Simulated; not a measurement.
**Si: one contact scaled**

One table from this session's results is given with a row withheld; the runs are named, their logs left out.

Method: DFT r²SCAN, with the methods named in each step.

1 further run of the same task is left out (it didn't finish).

## The starting structure

Symmetry: P6_3/mmc, No. 194, hexagonal system. The conventional cell has a = 2.836 Å, b = 2.836 Å, c = 4.594 Å, α = 90.00°, β = 90.00°, γ = 120.00°. Around Si (site symmetry -6m2) lie 12 Si at 2.82 to 2.84 Å.

Coordinates:

```xyz
2
Lattice="2.8360 0.0000 0.0000 -1.4180 2.4560 0.0000 0.0000 0.0000 4.5943" Properties=species:S:1:pos:R:3 pbc="T T T"
Si    0.0000    1.6373    1.1486
Si    1.4180    0.8187    3.4457
```

Atoms are numbered in the order of the input: Si1, Si2.

Set-up of the first run:

input.yaml

```yaml
crystal:
  lattice:
    - [2.8359687699, 0.0, 0.0]
    - [-1.417984385, 2.4560209991, 0.0]
    - [0.0, 0.0, 4.5942694073]
  atoms:
    - { symbol: Si, position: [0.3333333333, 0.6666666667, 0.25] }
    - { symbol: Si, position: [0.6666666667, 0.3333333333, 0.75] }
kpoints:
  mp_grid: { grid: [12, 12, 7] }
scf:
  occupations: { method: fermi_dirac, width: 0.05 }
hamiltonian:
  xc: r2scan
  pseudopotentials: { kind: all_electron, lapw: { basis_error: 0.001 } }
output:
  forces: true
  stress: true
  eigenvalues: true
  populations: true
```

On the command line:

```
$ dft run input.yaml --threads 1 --pin off --max-ram 2048MiB --backend cpu --events-out ev --progress --plain --runs-dir out
```

Among the steps run: The bond as given, LAPW; Shortest bond scaled by 1, crystal datasets; Shortest bond scaled by 0.82, LAPW; Shortest bond scaled by 0.76, LAPW; Shortest bond scaled by 0.64, LAPW; Shortest bond scaled by 0.58, LAPW; Shortest bond scaled by 0.58, crystal datasets.

One table of the session follows, with a row left open; its other results are not shown here.

| method | length (Å) | force along the bond (eV/Å) | pressure (GPa) | largest force (eV/Å) |
| --- | --- | --- | --- | --- |
| LAPW | 1.636 | 27.723 | 76.32 | 27.743 |
| LAPW | 1.805 | 14.618 | 43.12 | 14.658 |
| LAPW | 2.144 | 3.567 | 7.95 | 3.703 |
| LAPW | 2.313 | ? | ? | ? |
| LAPW | 2.821 | 0.000 | -9.78 | 0.000 |
| PAW | 1.636 | 27.742 | 76.37 | 27.762 |
| PAW | 1.805 | 14.640 | 43.18 | 14.680 |
| PAW | 2.144 | 3.568 | 7.95 | 3.705 |
| PAW | 2.313 | 1.360 | -0.94 | 1.475 |
| PAW | 2.821 | 0.000 | -9.76 | 0.000 |
| PAW (level accurate) | 1.636 | 27.664 | 76.17 | 27.684 |
| crystal datasets | 1.636 | 27.723 | 76.31 | 27.743 |
| crystal datasets | 2.821 | 0.000 | -9.78 | 0.000 |

Estimate the missing values for LAPW, 2.313.

**Answer.** force along the bond (eV/Å): 1.360; pressure (GPa): -0.93; largest force (eV/Å): 1.474.

To keep in mind: Warnings in the runs' records: crystal datasets made.

Time and hardware: 13 timed runs behind this (inputs of 2 atoms) took 3.4 to 75 s of wall time each (median 12 s), on one thread of Arm Neoverse V2. The hosts were shared with other jobs. The program was a development build.
